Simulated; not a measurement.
The calculation used DFT PBE, scalar-relativistic, plane waves, PAW. Settings: cutoff 420 eV, Γ-centred meshes spaced at most about 0.3 Å⁻¹, and about 0.25 Å⁻¹ or finer for metals (2π included), Gaussian smearing. No spin polarisation.

Temperature and zero-point effects are left out.

Two forms of Al6W were relaxed alike.

A. Space group P4/mmm (No. 123), tetragonal, a = 5.622 Å, c = 3.755 Å. Al on a site of symmetry m2m is surrounded by 8 Al at 2.72–2.90 Å and 2 W at 2.78 Å; Al on a site of symmetry mmm is surrounded by 8 Al at 2.73 Å and 2 W at 2.81 Å; W is surrounded by 12 Al at 2.78–2.81 Å.

B. Space group Cmcm (No. 63), orthorhombic, a = 7.718 Å, b = 6.806 Å, c = 9.097 Å. Around Al on a site of symmetry m lie 2 Al at 2.53–2.66 Å, 1 W at 2.59 Å, 2 Al at 2.82 Å and 6 Al at 2.98–3.04 Å; around Al on a second site of symmetry m lie 2 W at 2.68–2.71 Å and 9 Al at 2.77–3.02 Å; around Al on a site of symmetry 2 lie 2 W at 2.66 Å and 9 Al at 2.68–3.04 Å; around W lie 10 Al at 2.59–2.71 Å.

**Question.** Which is lower in energy, and by how much?

**Answer.** A is lower, by 41 meV/atom. A has space group P4/mmm (No. 123), 17.0 Å³/atom and no gap on its mesh; B has space group Cmcm (No. 63), 17.1 Å³/atom and no gap. Counting all near atoms (those within 1.25 times the shortest distance at each site), A has Al 10, W 12 and B has Al 11, W 10. Both come from invented guesses.

These runs have no spin–orbit coupling, which can matter for W. Cells relaxed within their symmetry can be saddle points.
